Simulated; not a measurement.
A single layer of GdSeI after relaxation:

```
CELL_PARAMETERS angstrom
4.24786 0.00000 0.00000
-2.12393 3.67876 0.00000
0.00000 0.00000 32.00000
ATOMIC_POSITIONS crystal
Gd 0.00000 0.00000 0.50781
Se 0.33333 0.66667 0.54882
I 0.66667 0.33333 0.44337
```

All numbers below come from an electronic-structure code, DFT PBE+D3(BJ), scalar-relativistic, plane waves, PAW. Settings: cutoff 420 eV, Γ-centred mesh 9×9×1 on the computed 3-atom cell, Gaussian smearing of 0.02 eV; collinear spin with starting moments 7.6 0.0 0.0 μB. No periodic images along c.

```
Band gap on the sampled k points                  : 1.71 eV
Least direct gap                                  : 1.71 eV (the gap is direct)
Ionisation potential from the Kohn-Sham band edge : 6.77 eV (top face), 5.96 eV (bottom face)
Electron affinity from the Kohn-Sham band edge    : 5.05 eV (top face), 4.25 eV (bottom face)
Nature of the gap                                 : between opposite spins; within one spin it is 2.80 eV (up) and 1.95 eV (down) at most
Moment                                            : 7.00 μB per cell
Bader charges (e)                                 : Gd1 1.73, Se2 -1.09, I3 -0.64
```

The state reached may not be the lowest one. Spin-orbit coupling is left out, which matters for the bands of heavy elements. Without a Hubbard U the f levels lie too near the Fermi level, so gaps, band edges and the localisation of f electrons are unreliable. The sheet is a generated trial structure of the 1T type, which may not exist. Semilocal functionals without U can misjudge the magnetic state of such a slab.

Cost: the PBE+D3(BJ) single point behind this (3 atoms in its input) took 95 s on 4 threads of Arm Neoverse V1, with a peak memory of 1.5 GiB. Launch command: `dft run input.yaml --threads 4 --pin off --max-ram 10240MiB --backend cpu --events-out ev --progress --plain --runs-dir out`. The host was shared, so the time is rough. The program was a development build.
